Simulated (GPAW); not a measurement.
## AlO: relaxation of cell and atoms with PBE

Crystal: AlO.

```
Al O
1.0
     2.76919    0.00000    0.00000
     0.00000    2.76919    0.00000
     0.00000    0.00000    2.76919
Al O
1 1
Direct
  0.50000 0.50000 0.50000
  0.00000 0.00000 0.00000
```

The cell was built by a generator and needn't be a form met in nature.

```json
{
  "Program": "GPAW 26.7.0",
  "Task": "relaxation of cell and atoms",
  "Functional": "PBE",
  "Potentials or basis": "GPAW PAW data sets (gpaw-data 1.2.1)",
  "Cutoff": "800 eV",
  "Basis": "pw",
  "k mesh": "8 × 8 × 8",
  "Occupations": "fermi-dirac, width 0.05 eV",
  "Spin": "no spin polarisation",
  "Maxiter": "150",
  "Optimizer": "BFGS",
  "Fmax": "0.02 eV/Å",
  "Max steps": "60"
}
```

```json
{
  "Pressure after relaxing": "0.0 GPa",
  "Band gap on the k mesh": "none (metal or under the smearing width)"
}
```

Final structure:
```
CELL_PARAMETERS angstrom
2.76919 0.00000 0.00000
0.00000 2.76919 0.00000
0.00000 0.00000 2.76919
ATOMIC_POSITIONS crystal
Al 0.50000 0.50000 0.50000
O 0.00000 0.00000 0.00000
```

Levels at points of the mesh, in eV from the Fermi level:
```csv
k point,band 3,band 4,band 5,band 6,band 7,band 8
"(0.00, 0.00, 0.00)",-4.45,-4.45,-4.45,5.63,5.63,11.07
"(0.50, 0.00, 0.00)",-3.89,-3.89,0.11,2.14,8.65,9.69
"(0.50, 0.50, 0.00)",-8.00,-3.40,-2.45,4.96,4.96,8.02
"(0.50, 0.50, 0.50)",-6.45,-6.45,0.63,0.63,0.63,4.43
```

Run time: 7.2 s on 1 thread of Arm Neoverse V2 (shared host), peak memory 0.14 GiB.

Caveat: the relaxation stopped at its first step, so nothing moved; the real-space grid changes only in steps as the cell moves; an odd number of electrons without spin polarisation forces a metal; a magnetic or distorted state may lie lower.
